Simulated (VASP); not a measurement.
# TiAl: free-energy difference between two settings

TiAl, P4/mmm (no. 123), 8 atoms in the cell. PBE, thermodynamic integration between two settings; PAW potentials Ti, Al (PBE set).

Temperature (K): 750; Time per coupling point (ps): 1; Difference taken: PBE less RPBE.

## Input

01/INCAR.step1:
```
PREC = Normal
ENCUT = 270
EDIFF = 1e-05
LREAL = .FALSE.
ALGO = Fast
NELMIN = 4
NELM = 100
ISYM = 0
ISMEAR = 1
SIGMA = 0.2
LWAVE = .FALSE.
LCHARG = .FALSE.
IBRION = 0
ISIF = 2
TEBEG = 750
POTIM = 3.0
RANDOM_SEED = 17723 0 0
MDALGO = 2
SMASS = 0
VCAIMAGES = 0.211325
NCORE_IN_IMAGE1 = 2
NSW = 333
GGA = PE
```

01/INCAR.step2:
```
PREC = Normal
ENCUT = 270
EDIFF = 1e-05
LREAL = .FALSE.
ALGO = Fast
NELMIN = 4
NELM = 100
ISYM = 0
ISMEAR = 1
SIGMA = 0.2
LWAVE = .FALSE.
LCHARG = .FALSE.
IBRION = 0
ISIF = 2
TEBEG = 750
POTIM = 3.0
RANDOM_SEED = 17723 0 0
MDALGO = 2
SMASS = 0
VCAIMAGES = 0.788675
NCORE_IN_IMAGE1 = 2
NSW = 333
GGA = PE
```

02/INCAR.step1:
```
PREC = Normal
ENCUT = 270
EDIFF = 1e-05
LREAL = .FALSE.
ALGO = Fast
NELMIN = 4
NELM = 100
ISYM = 0
ISMEAR = 1
SIGMA = 0.2
LWAVE = .FALSE.
LCHARG = .FALSE.
IBRION = 0
ISIF = 2
TEBEG = 750
POTIM = 3.0
RANDOM_SEED = 17723 0 0
MDALGO = 2
SMASS = 0
VCAIMAGES = 0.211325
NCORE_IN_IMAGE1 = 2
NSW = 333
GGA = RP
```

02/INCAR.step2:
```
PREC = Normal
ENCUT = 270
EDIFF = 1e-05
LREAL = .FALSE.
ALGO = Fast
NELMIN = 4
NELM = 100
ISYM = 0
ISMEAR = 1
SIGMA = 0.2
LWAVE = .FALSE.
LCHARG = .FALSE.
IBRION = 0
ISIF = 2
TEBEG = 750
POTIM = 3.0
RANDOM_SEED = 17723 0 0
MDALGO = 2
SMASS = 0
VCAIMAGES = 0.788675
NCORE_IN_IMAGE1 = 2
NSW = 333
GGA = RP
```

INCAR.step1:
```
PREC = Normal ; ENCUT = 270
EDIFF = 1E-5 ; LREAL = F
ALGO = Fast ; NELMIN = 4
NELM = 100 ; ISYM = 0
ISMEAR = 1 ; SIGMA = 0.2
LWAVE = F ; LCHARG = F
IBRION = 0 ; ISIF = 2
TEBEG = 750 ; POTIM = 3.0
RANDOM_SEED = 17723 0 0 ; MDALGO = 2
SMASS = 0 ; VCAIMAGES = 0.211325
NCORE_IN_IMAGE1 = 2 ; NSW = 333
```

INCAR.step2, as INCAR.step1 but for:
```
- VCAIMAGES = 0.211325
+ VCAIMAGES = 0.788675
```

01/KPOINTS:
```
k-points
0
Gamma
  2 2 3
```

02/KPOINTS:
```
k-points
0
Gamma
  2 2 3
```

KPOINTS:
```
k-points
0
Gamma
  2 2 3
```

01/POSCAR:
```
TiAl
1.0
    5.6746000000      0.0000000000      0.0000000000
    0.0000000000      5.6746000000      0.0000000000
    0.0000000000      0.0000000000      4.0591000000
Ti Al
4 4
Direct
    0.0000000000      0.0000000000      0.0000000000
    0.0000000000      0.5000000000      0.0000000000
    0.5000000000      0.0000000000      0.0000000000
    0.5000000000      0.5000000000      0.0000000000
    0.2500000000      0.2500000000      0.5000000000
    0.2500000000      0.7500000000      0.5000000000
    0.7500000000      0.2500000000      0.5000000000
    0.7500000000      0.7500000000      0.5000000000
```

02/POSCAR:
```
TiAl
1.0
    5.6746000000      0.0000000000      0.0000000000
    0.0000000000      5.6746000000      0.0000000000
    0.0000000000      0.0000000000      4.0591000000
Ti Al
4 4
Direct
    0.0000000000      0.0000000000      0.0000000000
    0.0000000000      0.5000000000      0.0000000000
    0.5000000000      0.0000000000      0.0000000000
    0.5000000000      0.5000000000      0.0000000000
    0.2500000000      0.2500000000      0.5000000000
    0.2500000000      0.7500000000      0.5000000000
    0.7500000000      0.2500000000      0.5000000000
    0.7500000000      0.7500000000      0.5000000000
```

Commands (each step's output is kept before the next begins):
```
cat potpaw_PBE.64/Ti/POTCAR potpaw_PBE.64/Al/POTCAR > POTCAR
cp 01/INCAR.step1 01/INCAR
cp 02/INCAR.step1 02/INCAR
cp INCAR.step1 INCAR
mpirun -np 4 vasp_std > vasp.out
cp 01/INCAR.step2 01/INCAR
cp 02/INCAR.step2 02/INCAR
cp INCAR.step2 INCAR
mpirun -np 4 vasp_std > vasp.out
```

## Result

- Free-energy difference (meV/atom): -334.6
- Standard error (meV/atom): 0.2
- Energy difference of the perfect cell (meV/atom): -332.1
- Thermal part (meV/atom): -2.5

Integrand over the coupling parameter:

| Lambda | Weight | Integrand (meV/atom) | Standard error |
|---|---|---|---|
| 0.2113 | 0.5000 | -334.61 | 0.33 |
| 0.7887 | 0.5000 | -334.66 | 0.33 |

VASP 6.6.1 took 601 s on 4 cores (Intel Xeon Platinum 8259CL @ 2.50GHz (Skylake/Cascade Lake)), a shared host.
